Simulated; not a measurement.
The guess for Ca₃SnO was proposed by analogy with related compounds (P6_3/mmc, No. 194). Its size is a guess.

```cif
data_structure
_symmetry_space_group_name_H-M 'P 1'
_symmetry_Int_Tables_number 1
_cell_length_a 6.5500
_cell_length_b 6.5500
_cell_length_c 5.6000
_cell_angle_alpha 90.000
_cell_angle_beta 90.000
_cell_angle_gamma 120.000
_cell_volume 208.07
loop_
_atom_site_label
_atom_site_type_symbol
_atom_site_fract_x
_atom_site_fract_y
_atom_site_fract_z
_atom_site_occupancy
Ca1 Ca 0.84000 0.16000 0.75000 1
Ca2 Ca 0.16000 0.32000 0.25000 1
Ca3 Ca 0.84000 0.68000 0.75000 1
Ca4 Ca 0.16000 0.84000 0.25000 1
Ca5 Ca 0.68000 0.84000 0.25000 1
Ca6 Ca 0.32000 0.16000 0.75000 1
Sn1 Sn 0.66667 0.33333 0.25000 1
Sn2 Sn 0.33333 0.66667 0.75000 1
O1 O 0.00000 0.00000 0.50000 1
O2 O 0.00000 0.00000 0.00000 1
```

Theory: DFT PBE, scalar-relativistic, plane waves, PAW. Cutoff 420 eV, Gaussian smearing, Γ-centred meshes. Cell and atoms relax first on a coarse mesh, the cell is then made exact in the group found at 0.06 to 0.08 Å, and last on a converged mesh; the steps can't lower the symmetry of their start. No spin polarisation.

A guess keeps its type if space group and coordination stay and the shape of the cell changes little (axis ratios within about 15 %, angles within 6°); the volume may change.

Q: Does it keep its structure type, or change into something else?

A: It keeps its type. The symmetry stays P6_3/mmc (No. 194). The volume per atom grows by 13.1 %, from 20.8 to 23.5 Å³. The shortest distance goes from 2.29 Å (Ca–O) to 2.38 Å (Ca–O). The ratio c/a of the conventional cell changes by a factor of 0.98. Counting neighbours within 15 % of an atom's shortest distance, the start has Ca 2, O 6, Sn 12 and the end Ca 2, O 6, Sn 12.

Energies over the elements count from the elements' standard structures at the same level (O₂ as a molecule), with no fitted energy shifts. The references include grey tin.

Q: At what energy does it end?

A: −1.590 eV/atom.

The last run used a 6×6×6 mesh for its 10-atom cell and Gaussian smearing of 0.02 eV. A later test with randomly moved atoms came back to the same energy, though modes that don't fit the test's cell weren't probed. Another cell of the same search, in Pm-3m, lies 34 meV/atom lower, so this cell isn't the stable form at this level.

Time and hardware: 3 of the runs behind this (PBE cell relaxation; inputs of 10 atoms) took 19 s to 2.3 min of wall time each, on one thread of Arm Neoverse V1. Launch command: `dft run input.yaml --threads 1 --pin off --max-ram 2560MiB --backend cpu --events-out ev --progress --plain --runs-dir out`. The hosts were shared with other jobs. The program was a development build.
